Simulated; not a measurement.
WO3: O-17 NMR of the central transition

Cell: a COD entry, its atoms then relaxed with PBE in this cell.

Space group P2_1/c (No. 14); a = 5.2610, b = 5.1280, c = 7.6500 Å, β = 92.05°.

| site | Wyckoff | site symmetry | x | y | z |
| --- | --- | --- | --- | --- | --- |
| W | 4e | 1 | 0.2550 | 0.2630 | 0.2863 |
| O5 | 4e | 1 | 0.9584 | 0.0443 | 0.2083 |
| O9 | 4e | 1 | 0.4494 | 0.9542 | 0.2084 |
| O13 | 4e | 1 | 0.2519 | 0.3343 | 0.0077 |

One atom of each set is listed.

Level of theory: DFT, PBE, plane waves and PAW (field gradients read without the response of the frozen cores, which leaves them typically 4 to 6 % off), scalar-relativistic, 420 eV cutoff, Γ-centred 4×4×3 k-points, Fermi–Dirac smearing 0.02 eV.

O-17 has I = 5/2 and Q = -25.58 mb (Pyykkö 2018); at 9.4 T its Larmor frequency is ν₀ = 54.3 MHz. Only the quadrupole interaction is simulated: positions count from each site's isotropic chemical shift, and J coupling is left out, as are shift anisotropy and dipolar coupling, which fast spinning averages.

(1) Give C_Q, η, the quadrupolar product P_Q = |C_Q|(1 + η²/3)^½, the second-order isotropic shift and the breadth of the pattern (fast magic-angle spinning) for each O site.

Answers

(1) 

```
site                     first shell  C_Q (MHz)     η  P_Q (MHz)  δ_QIS (ppm)  breadth (kHz)
  O5  2 W at 1.83–2.00 Å, angle 156°      -2.48  0.41       2.55        -13.2           1.66
  O9  2 W at 1.84–1.99 Å, angle 150°      -2.77  0.12       2.78        -15.7           1.89
 O13  2 W at 1.77–2.16 Å, angle 154°      -1.65  0.18       1.66        -5.62          0.685
```

δ_QIS = −(ν_Q²/30ν₀²)[I(I+1) − 3/4](1 + η²/3) × 10⁶ ppm with ν_Q = 3|C_Q|/[2I(2I−1)]; it falls as 1/B₀² in ppm, and the breadth as 1/B₀ in kHz.

At O5 V_zz points along the shorter of its two bonds, to W (within 9°). At O13 V_zz points along the longer of its two bonds, to W (within 9°).

At this cell the principal stresses reach 5 GPa in size with PBE, which can matter for small gradients. Without spin–orbit coupling the gradients at and beside W can be off by some per cent, at some sites by more.

Hardware: 1 thread of Arm Neoverse V2 (aarch64; 8 cores open to the job, memory cap 3.0 GiB, no GPU), a shared host with a load of 0.5 a core. Wall time 31 s, CPU time 31 s, peak memory 0.56 GiB.
